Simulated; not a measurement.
Method: DFT PBE, scalar-relativistic, plane waves, PAW. Cutoff 420 eV, Γ-centred meshes of about 0.25 Å⁻¹ or finer for metals and 0.3 Å⁻¹ for insulators (2π included), Gaussian smearing. No spin polarisation.

Structures of Rb₃Sr₂P₃, relaxed with PBE:

A.

```
Rb Sr P
1.0
     5.53251    0.00000    0.00000
     0.00000    5.53251    0.00000
     0.00000    0.00000    8.80637
Rb Sr P
3 2 3
Direct
  0.00000 0.50000 0.75639
  0.50000 0.00000 0.24361
  0.50000 0.50000 0.00000
  0.50000 0.00000 0.64225
  0.00000 0.50000 0.35775
  0.00000 0.00000 0.50000
  0.00000 0.00000 0.00000
  0.50000 0.50000 0.50000
```

B.

```
Rb Sr P
1.0
     4.48628    2.59016    3.58462
    -4.48628    2.59016    3.58462
     0.00000   -5.18031    3.58462
Rb Sr P
3 2 3
Direct
  0.75138 0.50000 0.24862
  0.24862 0.75138 0.50000
  0.50000 0.24862 0.75138
  0.16894 0.16894 0.16894
  0.83106 0.83106 0.83106
  0.69203 0.00000 0.30797
  0.30797 0.69203 0.00000
  0.00000 0.30797 0.69203
```

C.

```
Rb Sr P
1.0
     2.58268    1.49111   12.39243
    -2.58268    1.49111   12.39243
     0.00000   -2.98222   12.39243
Rb Sr P
3 2 3
Direct
  0.23078 0.23078 0.23078
  0.75923 0.75923 0.75923
  0.63628 0.63628 0.63628
  0.04038 0.04038 0.04038
  0.49300 0.49300 0.49300
  0.12764 0.12764 0.12764
  0.86036 0.86036 0.86036
  0.35234 0.35234 0.35234
```

With PBE the energies per atom relative to A are: B +14 meV, C −43 meV.

Question: What do the differences become with r2SCAN (500 eV) at these PBE geometries?

Answer: Two of them come within 10 meV/atom on cells that aren't relaxed at this level, so their order isn't resolved.

```csv
cell,group,"coarse PBE screen (meV/atom, to 10)","PBE, fine mesh (meV/atom)",r2SCAN at the PBE cell (meV/atom),r2SCAN pressure (GPa),gap PBE (eV),gap r2SCAN (eV)
A,P-4m2,0,0,0,-0.4,0.00,0.00
B,R32,20,14,3,-0.5,0.00,0.00
C,R3m,10,-43,-37,-0.3,0.00,0.00
```

Energies count from A, gaps are read on the mesh, and pressure is positive in compression.

The k mesh leaves some 4 meV/atom of noise in the energy of each metallic cell. The zero gap of R32 may come from the functional, which often closes small gaps, or the cell may be a true semimetal. With atoms moved at random, C (by 181 meV/atom) fell into a lower structure. A and B had no clear such test and can be saddle points.

Wall times, where recorded: r2SCAN single point (3 runs, 8 atoms), 69 to 93 s each on one thread; PBE cell relaxation (3 runs, 8 atoms), 91 s to 2.2 min each on one thread; PBE phonon run, 25 min on 3 threads. They ran on Arm Neoverse V1. Launch command of the longest: `dft run input.yaml --threads 3 --pin off --max-ram 7680MiB --backend cpu --events-out ev --progress --plain --runs-dir out`. This isn't a like-for-like benchmark. The hosts were shared with other jobs. The program was a development build.
